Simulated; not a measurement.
Structure: an ordered 4-atom cell of MgZnO2 on the zincblende lattice (R3m), at its r2SCAN minimum. It is trigonal, R3m (No. 160); conventional cell a = 3.228 Å, c = 15.709 Å, 11.81 Å³ an atom. Around Mg lie 4 O at 1.96–1.97 Å; around Zn lie 4 O at 1.97–1.98 Å; around O lie 3 Mg at 1.96 Å and 1 Zn at 1.97 Å; around O lie 1 Mg at 1.97 Å and 3 Zn at 1.98 Å.

```cif
data_structure
_symmetry_space_group_name_H-M 'P 1'
_symmetry_Int_Tables_number 1
_cell_length_a 5.5581
_cell_length_b 5.5581
_cell_length_c 5.5581
_cell_angle_alpha 33.757
_cell_angle_beta 33.757
_cell_angle_gamma 33.757
_cell_volume 47.24
loop_
_atom_site_label
_atom_site_type_symbol
_atom_site_fract_x
_atom_site_fract_y
_atom_site_fract_z
_atom_site_occupancy
Mg1 Mg 0.00124 0.00124 0.00124 1
Zn1 Zn 0.49922 0.49922 0.49922 1
O1 O 0.37384 0.37384 0.37384 1
O2 O 0.87570 0.87570 0.87570 1
```

The questions ask for values computed with an electronic-structure code on this geometry. All values are calculated for a non-magnetic cell, which may be hypothetical.

Q: What gap does PBE give, and where are the band edges?

A: With PBE the gap is 1.72 eV and direct, at Γ.

Q: Estimate the gap with r2SCAN on 10×10×10.

A: The r2SCAN gap is direct at Γ: 2.22 eV. The gap differs by +0.50 eV from PBE's.

Q: How does the gap change from PBE to HSE06 (6×6×6)?

A: With HSE06 the gap is 3.41 eV and direct, at Γ. The gap differs by +1.69 eV from PBE's.

Q: What does PBE0 give for the gap (6×6×6 mesh)?

A: The PBE0 gap is direct at Γ: 4.11 eV. The gap differs by +2.39 eV from PBE's.

Q: How strongly does the crystal screen a field with clamped ions (r2SCAN)?

A: The clamped-ion dielectric constant comes out as 3.52 along x and y, 3.40 along z. Born charges, averaged over directions: Mg +1.89, Zn +1.99, O -2.03 to -1.84 e.

Run times: 7 timed runs behind this (inputs of 4 atoms) needed 7.8 s to 6.2 min of wall time each (median 64 s), on 2 threads of Arm Neoverse V2. Of these: PBE band structure, 7.8 s; r2SCAN single point, 19 s; r2SCAN relaxation, 35 s; PBE relaxation, 64 s; PBE0 single point, 1.8 min; HSE06 single point, 1.9 min. Launch command: `dft run input.yaml --threads 2 --pin off --max-ram 2211MiB --backend cpu --events-out ev --progress --plain --runs-dir out`. Each time covers all that its run computed. The hosts were shared with other jobs. The program was a development build.
